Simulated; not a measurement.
**Equation of state of iron, simple cubic**

All numbers below come from an electronic-structure code, DFT, RPBE, plane waves (420 eV) with PAW, scalar-relativistic. The PAW files were generated under PBE, with cores re-solved for the functional.

The cell is scaled uniformly from the relaxed one, with fractional coordinates and shape fixed. Energies are extrapolated to zero smearing, pressures are those at the given smearing. Magnetic state: spin not included. It is not the lowest magnetic state of this structure.

| V (Å³/atom) | E − E₀ (meV/atom) | P (GPa) |
| --- | --- | --- |
| 10.540 | 121.5 | 32.27 |
| 11.019 | 47.9 | 19.04 |
| 11.498 | 9.8 | 8.46 |
| 11.977 | 0.1 | -0.01 |
| 12.457 | 13.2 | -6.81 |
| 12.936 | 44.5 | -12.25 |
| 13.415 | 90.4 | -16.60 |

Problem. Fit a third-order Birch-Murnaghan equation.

Solution. V₀ = 11.93 Å³/atom, B₀ = 193 GPa, B₀′ = 4.5.

Timing: 7 timed runs behind this (RPBE equation of state) took 0.58 to 0.76 s of wall time each (median 0.61 s), on 2 threads of Intel Xeon Platinum 8375C (Ice Lake). The hosts were shared, and the program was a development build.
